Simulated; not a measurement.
All numbers below come from an electronic-structure code, DFT PBE, scalar-relativistic, plane waves, PAW. All cells share a 420 eV cutoff and Γ-centred k meshes spaced at most about 0.3 Å⁻¹ (about 0.25 or finer for metals, 2π included). No spin polarisation.

All energies are static (0 K, no zero-point motion).

Task: Which of these relaxed structures of SiBr is the lowest in energy?
A. Space group Pm-3m (No. 221), cubic, a = 3.522 Å. Around Si lie 8 Br at 3.05 Å and 6 Si at 3.52 Å; Br has 8 Si at 3.05 Å and 6 Br at 3.52 Å.
B. Space group P6_3mc (No. 186), hexagonal, a = 3.332 Å, c = 10.320 Å. Around Si lie 3 Br at 2.72 Å, 1 Br at 3.24 Å and 6 Si at 3.33 Å; Br has 3 Si at 2.72 Å, 1 Si at 3.24 Å and 6 Br at 3.33 Å.
C. Space group Immm (No. 71), orthorhombic, a = 3.501 Å, b = 6.503 Å, c = 8.625 Å. Si is surrounded by 1 Si at 2.39 Å, 2 Br at 2.74 Å and 4 Br at 3.27 Å; Br has 2 Si at 2.74 Å.

Result: C. The next of these, B, lies 76 meV/atom higher. Forms: C Immm; B P6_3mc; A caesium chloride type, Pm-3m. Counting Br atoms around Si (those within 1.25 times the shortest such distance or 1.15 times the sum of covalent radii; a plus sign parts nearer from farther groups; the shortest distance is added where it exceeds 1.18 times the sum of covalent radii): C has Si 2+4 from 2.7 Å; B has Si 3+1; A has Si 8 from 3.0 Å. C holds Si–Si pairs (shortest 2.39 Å) (bonds between like non-metal atoms; other contacts aren't counted). All come from invented guesses. The lowest form computed isn't among them: it has space group P6_3/mmc (No. 194), 25.6 Å³/atom and lies 31 meV/atom below the best shown. Even the lowest of the cells shown lies +0.43 eV/atom against the elements.

Weakly bound directions are ill-defined at this level, which has no dispersion term (Immm, P6_3mc), and this can change margins and order among such cells. In Pm-3m an odd number of electrons in the primitive cell allows no gap without spin; a larger cell or a magnetic state could open one. Cells relaxed within their symmetry can be saddle points. Some types were kept out of the candidates beforehand, so the set may lack a known form.
